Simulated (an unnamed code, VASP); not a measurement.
## InGaP2 in VASP and in the unnamed code

INCAR

```
PREC = Accurate
ENCUT = 520
EDIFF = 1E-6
ISMEAR = 0
SIGMA = 0.1
LREAL = F
LASPH = T
NELM = 60
ALGO = Normal
ISIF = 2
LWAVE = F
LCHARG = F
GGA = PE
NBANDS = 26
```

Contents of KPOINTS:

```
Automatic mesh
0
Gamma
  6 6 4
```

The input POSCAR:

```
InGaP2
1.0
    4.0444396700      0.0000000000      0.0000000000
   -2.0222198400      3.5025875000      0.0000000000
    0.0000000000      0.0000000000      5.9987959800
In Ga P
1 1 2
Direct
    0.0000000000      0.0000000000      0.0000000000
    0.0000000000      0.0000000000      0.5000000000
    0.0000000000      0.0000000000      0.7282594300
    0.0000000000      0.0000000000      0.2717405700
```

Input for the unnamed code:

```yaml
crystal:
  lattice:
    - [4.04443967, 0.0, 0.0]
    - [-2.02221984, 3.5025875, 0.0]
    - [0.0, 0.0, 5.99879598]
  atoms:
    - { symbol: In, position: [0.0, 0.0, 0.0] }
    - { symbol: Ga, position: [0.0, 0.0, 0.5] }
    - { symbol: P, position: [0.0, 0.0, 0.72825943] }
    - { symbol: P, position: [0.0, 0.0, 0.27174057] }
basis:
  ecutwfc: 420
kpoints:
  mp_grid: { grid: [6, 6, 4] }
hamiltonian:
  xc: pbe
scf:
  occupations: { method: gaussian, width: 0.1 }
  lower_state_search: "off"
output:
  forces: true
  stress: true
  eigenvalues: true
```

Alike in both runs: task single point; functional PBE; k mesh 6 × 6 × 4; occupations gaussian, width 0.1 eV; no spin polarisation.

|  | VASP | unnamed code |
| --- | --- | --- |
| version | VASP 6.6.1 | unnamed code |
| potentials or method | VASP PAW PBE potentials, release 64 (In_d, Ga_d, P) | scalar-relativistic, plane waves, PAW |
| plane-wave cutoff (eV) | 520 | 420 |
| valence electrons in the cell | 36 | 36 |

VASP gave:

```
gap on the k mesh at the Fermi level (eV) : none
rms of the force components (eV/Å)        : 13.318
```

What did the unnamed code give for the same quantities?

gap on the k mesh at the Fermi level (eV): none; rms of the force components (eV/Å): 12.030.

Atom by atom the forces differ by 1.288 eV/Å (rms over components). A gap of «none» marks a metal or a gap that the smearing closes. With one functional, cell and mesh, what is left measures potentials, basis and numerics.

Caveats: forces of over 1 eV/Å show positions far from the minimum, so gaps and moduli don't describe the material at rest.

How long it took:

|  | VASP | unnamed code |
| --- | --- | --- |
| wall time | not given | 2.9 s |
| run on | 1 core | 1 thread |
| processor | Intel Xeon Platinum 8259CL (Skylake/Cascade Lake) | Intel Xeon Platinum 8488C (Sapphire Rapids) |
| launch command | `mpirun -np 1 vasp_std > vasp.out` | `dft run input.yaml --threads 1 --pin off --max-ram 2560MiB --backend cpu --events-out ev --progress --plain --runs-dir out` |

Each run was timed once on a host shared with other jobs, which can slow it. A run may also have computed things that aren't shown. The unnamed code was a development build. These times show the scale of the cost.
